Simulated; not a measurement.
input.yaml

```yaml
crystal:
  lattice:
    - [0.0, 2.7008142368, 2.7008142368]
    - [2.7008142368, 0.0, 2.7008142368]
    - [2.7008142368, 2.7008142368, 0.0]
  atoms:
    - { symbol: Na, position: [0.0, 0.0, 0.0] }
hamiltonian:
  xc: revpbe
  pseudopotentials:
    kind: paw
    paw:
      Na: "pseudopotentials/Na.paw"
basis:
  ecutwfc: 420
  fft_grid_basis: typed
kpoints:
  mp_grid: { grid: [17, 17, 17], shift: [0, 0, 0] }
magnetization:
  spin_polarized: false
scf:
  occupations: { method: fermi_dirac, width: 0.1 }
output:
  write_density: true
  write_potential: true
  elf: true
  volumetric_format: npy
```

and its output:

```
Engine: dft, aarch64-unknown-linux-gnu
Pseudopotentials: kind: paw
Pseudopotential: Na, paw, valence charge 9, recommended cutoff 420 eV (normal) 
Functional definition: revPBE
  parameter kappa = 1.245
  parameter beta = 0.06672455060314922
  exchange = pbe_x(kappa = kappa, mu = beta*pi^2/3)
  correlation = pbe_c(beta = beta)
Crystal: 1 atoms, lattice volume = 39.402 Å³
Basis set: ecut = 420 eV, 749 PW (Γ)
Bands: 9, of which v1, the nominal top of the filled ones, is band 5 counted from 1 (4 counted from 0)
Symmetry: 48 space group operations
Space group: Fm-3m (ITA 225), of the structure as read, at distance tolerance 3.4e-5 Å
k-points: 165 of 4913
Non-local potential: Na, projectors of the file, l = 0: 3, l = 1: 2, l = 2: 1
PAW form: soft (Blöchl's): semilocal exchange-correlation on the pseudo side does not see the compensation charge
PAW frozen core: Na, regenerated for the run's functional, and the local potential with it (the file was generated under x = pbe(κ = 0.804, μ = 0.2195149727645171), c = pbe(β = 0.06672455060314922))
PAW one-centre angular grid: Na, 110 points (default); XC on 64 Gauss nodes
Initial density: superposition of atomic densities (neutral atoms: chi_scale 0, normalization atom), corrected by the library's trained network
Initial wavefunctions: pseudopotential atomic-orbital guess
Functional: x = revpbe(κ = 1.245, μ = 0.2195149727645171), c = pbe(β = 0.06672455060314922)
SCF iter   1: F=—  HF=-1488.384595 eV  |F-HF|=—  |Δ(HF+E_count)|=         —  Δρ=2.14e-3  dr2=8.44e-4  ethr=1.77e-3  ⟨swp⟩=4.9  Hψ=9474  notcnv=0
SCF iter   2: F=—  HF=-1488.384143 eV  |F-HF|=—  |Δ(HF+E_count)|=   4.52e-4  Δρ=5.61e-4  dr2=1.01e-4  ethr=9.38e-6  ⟨swp⟩=2.0  Hψ=3520  notcnv=0
SCF iter   3: F=—  HF=-1488.384222 eV  |F-HF|=—  |Δ(HF+E_count)|=   7.92e-5  Δρ=2.14e-4  dr2=1.65e-5  ethr=1.12e-6  ⟨swp⟩=1.6  Hψ=1832  notcnv=0
SCF iter   4: F=—  HF=-1488.384238 eV  |F-HF|=—  |Δ(HF+E_count)|=   1.58e-5  Δρ=1.12e-5  dr2=1.65e-8  ethr=1.84e-7  ⟨swp⟩=1.6  Hψ=1589  notcnv=0
iter 5 did not close the SCF: its close was put off for the readings that it lacked (scf_convergence_deferred on its scf_iter line)
SCF iter   5: F=-1488.384238 eV  HF=-1488.384238 eV  |F-HF|=1.27e-10  |Δ(HF+E_count)|=   1.24e-8  Δρ=1.43e-6  dr2=1.86e-10  ethr=1.83e-10  ⟨swp⟩=2.0  Hψ=2266  notcnv=0
SCF iter   6: F=-1488.384238 eV  HF=-1488.384238 eV  |F-HF|=1.36e-12  |Δ(HF+E_count)|=  1.17e-10  Δρ=1.01e-7  dr2=1.08e-12  ethr=2.07e-12  ⟨swp⟩=1.0  Hψ=4358  notcnv=0
SCF 1 converged in 6 iterations: F = -1488.384238 eV  dr2 = 1.08e-12
SCF converged after 6 iterations
Free energy (F): -1488.384238 eV
Harris-Foulkes:  -1488.384238 eV  (|F-HF|=1.36e-12)
Internal energy: -1488.367444 eV  (E = F + TS)
E sigma→0 (E₀):  -1488.375841 eV
Entropy (-TS):   -0.016794 eV (-16.794 meV/atom)
Fermi energy:    1.587117 eV
--- Per-component energies (eV) ---
  E_band       = -242.922698
  E_kinetic    = 120.110377
  E_local      = -1460.739208  (includes V_loc(G=0)·N_el)
  E_nonlocal   = 114.869048
  E_hartree    = 535.768399
  E_xc         = -38.570186
  E_vxc        = -49.262572  (∫ρ·V_xc dr)
  E_paw        = -264.784169  (= ΣΔE_a)
  E_vpaw       = -39.437134  (= ΣTr[D̂ρ^β])
  E_aug_tail   = -0.000032  (compensation charges beyond the density's cutoff)
  E_ewald      = -495.003635
  E_core_change = -0.018036  (= ΣΔE_core)
  E_smearing   = -0.016794  (= −TS)
  E_closure    = -0.000000  (closes the sum)
  Σ components = -1488.384238   (vs F -1488.384238, Δ=0.00e0)
--- Band table (eV; the first three rows and the last of 165) ---
  k-point 0: bands = ["-51.5654", "-23.3475", "-23.3475", "-23.3475", "-1.5540", "12.3369", "12.3369", "12.3369", "13.3000"]
  k-point 1: bands = ["-51.5653", "-23.3485", "-23.3477", "-23.3477", "-1.4990", "11.3304", "12.2051", "12.2051", "13.4227"]
  k-point 2: bands = ["-51.5652", "-23.3512", "-23.3481", "-23.3481", "-1.3340", "9.9315", "11.9477", "11.9477", "13.1655"]
  k-point 164: bands = ["-51.5637", "-23.3665", "-23.3648", "-23.3577", "3.9537", "4.6175", "4.8754", "6.1644", "13.7268"]
```

Timing: the run behind this needed 2.2 s (wall time) on 2 threads (processor not recorded). The program was a development build.
